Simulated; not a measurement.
This trial cell of TePt2 was written down by chemical analogy (Pnma, No. 62). Its size is a guess.

Space group Pnma (No. 62). a = 6.140 Å, b = 4.680 Å, c = 8.830 Å, α = 90.00°, β = 90.00°, γ = 90.00°
```tsv
atom	site	symmetry	x	y	z
Te	4c	.m.	0.2980	0.7500	0.3890
Pt	4c	.m.	0.3260	0.7500	0.0620
Pt	4c	.m.	0.9620	0.7500	0.7820
```

These are results of DFT PBE, scalar-relativistic, plane waves, PAW, not measurements. Cutoff 420 eV, Gaussian smearing, Γ-centred meshes. Cell and atoms relax first on a coarse mesh, the cell is then made exact in the group found at 0.06 to 0.08 Å, and last on a converged mesh; the steps can't lower the symmetry of their start. No spin polarisation.

A guess keeps its type if space group and coordination stay and the shape of the cell changes little (axis ratios within about 15 %, angles within 6°); the volume may change.

Question: Will the relaxed cell still be of the starting type?

Answer: It doesn't keep its type. The symmetry stays Pnma (No. 62). The volume per atom shrinks by 11.3 %, from 21.1 to 18.8 Å³. The shortest distance goes from 2.89 Å (Te–Pt) to 2.73 Å (Te–Pt). Counting neighbours within 15 % of an atom's shortest distance, the start has Pt 10/13, Te 10 and the end Pt 9/11, Te 8. In detail, at the end Te has 8 Pt at 2.73–3.14 Å; Pt on its first site is surrounded by 5 Te at 2.75–3.05 Å and 6 Pt at 2.86–2.98 Å; Pt on its second site has 2 Te at 2.73 Å, 6 Pt at 2.76–2.89 Å and 1 Te at 3.14 Å.

```xyz
12
Lattice="5.4780 0.0000 0.0000 0.0000 4.8709 0.0000 0.0000 0.0000 8.4371" Properties=species:S:1:pos:R:3 pbc="T T T"
Te    1.8947    3.6532    3.1603
Te    0.8443    1.2177    7.3788
Te    3.5833    1.2177    5.2768
Te    4.6337    3.6532    1.0583
Pt    1.9719    3.6532    0.3872
Pt    0.7671    1.2177    4.6057
Pt    0.9549    3.6532    6.1533
Pt    1.7841    1.2177    1.9348
Pt    3.5060    1.2177    8.0499
Pt    4.7109    3.6532    3.8313
Pt    4.5231    1.2177    2.2838
Pt    3.6939    3.6532    6.5023
```

The last run used a 6×6×4 mesh (in the run's order of axes) for its 12-atom cell and Gaussian smearing of 0.10 eV. These runs have no spin–orbit coupling, which can matter for Pt and Te. Symmetry constrained the relaxation, so the result can be a saddle point. Another cell of the same search, in Pmma, lies 69 meV/atom lower, so this cell isn't the stable form at this level.

In counts of neighbours, a slash parts the counts of unlike sites.

Cost: 3 of the runs behind this (PBE cell relaxation; inputs of 6 to 12 atoms) took 3.6 to 10 min of wall time each, on one thread of Intel Xeon at 2.7 GHz. Launch command: `dft run input.yaml --threads 1 --pin off --max-ram 2560MiB --backend cpu --events-out ev --progress --plain --runs-dir out`. The hosts were shared, so the times are rough. The program was a development build.
